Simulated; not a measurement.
Method: DFT PBE, scalar-relativistic, plane waves, PAW. Cutoff 420 eV, Γ-centred meshes of about 0.25 Å⁻¹ or finer for metals and 0.3 Å⁻¹ for insulators (2π included), Gaussian smearing. No spin polarisation.

These are static total energies at zero pressure.

Two forms of ZnTe3P2Pt were relaxed alike.

A.

```
CELL_PARAMETERS angstrom
4.02319 0.00000 0.00000
0.00000 4.02319 0.00000
0.00000 0.00000 10.31383
ATOMIC_POSITIONS crystal
Zn 0.50000 0.50000 0.00000
Te 0.00000 0.00000 0.24223
Te 0.00000 0.00000 0.75777
Te 0.50000 0.50000 0.50000
P 0.50000 0.50000 0.77399
P 0.50000 0.50000 0.22601
Pt 0.00000 0.00000 0.50000
```

B.

```
CELL_PARAMETERS angstrom
3.70324 2.13806 3.76010
-3.70324 2.13806 3.76010
0.00000 -4.27613 3.76010
ATOMIC_POSITIONS crystal
Zn 0.00000 0.00000 0.00000
Te 0.50000 0.50000 0.00000
Te 0.00000 0.50000 0.50000
Te 0.50000 0.00000 0.50000
P 0.80293 0.80293 0.80293
P 0.19707 0.19707 0.19707
Pt 0.50000 0.50000 0.50000
```

Task: Which would you expect to be lower, and how large is the difference?

Result: A is lower, by 175 meV/atom. A has space group P4/mmm (No. 123), 23.8 Å³/atom and no gap on its mesh; B has space group R-3m (No. 166), 25.5 Å³/atom and no gap. Counting P or Te atoms around Pt and Zn (for each partner element, those within 1.25 times its shortest distance or 1.15 times the sum of covalent radii, where it is the nearest in units of that sum or under 1.3), A and B both have Zn 2, Pt 6. The denser one is the lower, and pressure would at first widen the difference. Even the lower one lies +0.05 eV/atom against the reference forms of the elements (uncorrected), so neither is stable at this level. Both come from trial cells of a structure search.

Spin–orbit coupling, which can matter for Pt and Te, is left out. With atoms moved at random, A came back, yet its phonons dip to 21i cm⁻¹, so its stability is open. Other cells relaxed within their symmetry can be saddle points.

Wall times, where recorded: PBE cell relaxation (2 runs, 7 atoms), 2.8 to 5.1 min each on one thread; PBE phonon run, 26 min on 3 threads. They ran on Intel Xeon at 2.5 GHz (Skylake/Cascade Lake). Launch command of the longest: `dft run input.yaml --threads 3 --pin off --max-ram 7680MiB --backend cpu --events-out ev --progress --plain --runs-dir out`. Each time covers all that its run computed. The hosts were shared, and the program was a development build.
